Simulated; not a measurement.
Task: Write an input for a single-point calculation of HfAs with PBEsol (scalar-relativistic), a cutoff of 420 eV (density cutoff 4 times that), a Γ-centred 10×10×10 mesh and Gaussian smearing of 0.05 eV, without spin polarisation. Forces, stress and eigenvalues are wanted. The structure:
```
CELL_PARAMETERS angstrom
3.2825644180 0.0000000000 0.0000000000
0.0000000000 3.2825644180 0.0000000000
0.0000000000 0.0000000000 3.2825644180
ATOMIC_POSITIONS crystal
Hf 0.0000000000 0.0000000000 0.0000000000
As 0.5000000000 0.5000000000 0.5000000000
```

Result: 
```yaml
crystal:
  lattice:
    - [3.282564418, 0.0, 0.0]
    - [0.0, 3.282564418, 0.0]
    - [0.0, 0.0, 3.282564418]
  atoms:
    - { symbol: Hf, position: [0.0, 0.0, 0.0] }
    - { symbol: As, position: [0.5, 0.5, 0.5] }
basis:
  ecutwfc: 420
  ecutrho_ratio: 4
kpoints:
  mp_grid: { grid: [10, 10, 10] }
hamiltonian:
  xc: pbesol
scf:
  occupations: { method: gaussian, width: 0.05 }
output:
  forces: true
  stress: true
  eigenvalues: true
```

Launched as:
```sh
dft run input.yaml --threads 4 --pin off --max-ram 8192MiB --backend cpu --events-out ev --progress --plain --runs-dir out
```

Run as written, it has 41 valence electrons, 739 plane waves at Γ, 48 symmetry operations and 56 irreducible k-points; it took 6 SCF iterations in all. Cost: 1.1 s on 4 threads of Arm Neoverse V1, on a shared host, peak memory 0.37 GiB.

The structure was built from a prototype; whether the compound forms in it isn't claimed.
